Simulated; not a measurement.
**Structure relaxation of Ta₃Ga**

These are results of DFT PBE, scalar-relativistic, plane waves, PAW, not measurements. Cutoff 420 eV, Γ-centred k mesh, Gaussian smearing, no spin polarisation in the final step.

The start puts Ta₃Ga on the ReO3 structure type (Pm-3m, No. 221), with Ga in place of Re, Ta in place of O, at a guessed volume.

```yaml
crystal:
  lattice:
    - [4.40379, 0.00000, 0.00000]
    - [0.00000, 4.40379, 0.00000]
    - [0.00000, 0.00000, 4.40379]
  atoms:
    - { symbol: Ta, position: [0.50000, 0.00000, 0.00000] }
    - { symbol: Ta, position: [0.00000, 0.50000, 0.00000] }
    - { symbol: Ta, position: [0.00000, 0.00000, 0.50000] }
    - { symbol: Ga, position: [0.00000, 0.00000, 0.00000] }
```

Cell and atoms relax at zero pressure; the relaxation can't lower the symmetry of the start. After a coarse first stage the cell is made exact in the group found at 0.06 Å.

The zero of energy is the elements' standard structures at the same level; no fitted shifts are applied.

Question: What does it relax into?

Answer: It keeps Pm-3m (No. 221). The result has the ReO3 structure. Conventional cell: a = 4.793 Å. Ta is coordinated by 2 Ga at 2.40 Å; Ga has 6 Ta at 2.40 Å.

```cif
data_structure
_symmetry_space_group_name_H-M 'Pm-3m'
_symmetry_Int_Tables_number 221
_cell_length_a 4.7927
_cell_length_b 4.7927
_cell_length_c 4.7927
_cell_angle_alpha 90.000
_cell_angle_beta 90.000
_cell_angle_gamma 90.000
_cell_volume 110.09
loop_
_atom_site_label
_atom_site_type_symbol
_atom_site_symmetry_multiplicity
_atom_site_Wyckoff_symbol
_atom_site_fract_x
_atom_site_fract_y
_atom_site_fract_z
_atom_site_occupancy
Ta1 Ta 3 d 0.50000 0.00000 0.00000 1
Ga1 Ga 1 a 0.00000 0.00000 0.00000 1
```

Question: What are its volume, energy, density and gap?

Answer: The volume per atom is 27.52 Å³ and the density is 9.24 g/cm³. The energy over the elements is 2.36 eV/atom. The gap on the 10×10×10 mesh is 0 eV (a metal).

The final run used a 10×10×10 mesh on its 4-atom cell and 0.10 eV smearing. The k mesh leaves about 4 meV/atom of noise in metals. Spin–orbit coupling is left out. A structure relaxed within its symmetry needn't be a true minimum.

Cost: 3 runs of about 0.61 core-minutes in all, on Intel Xeon Platinum 8259CL (Skylake/Cascade Lake) (shared hosts).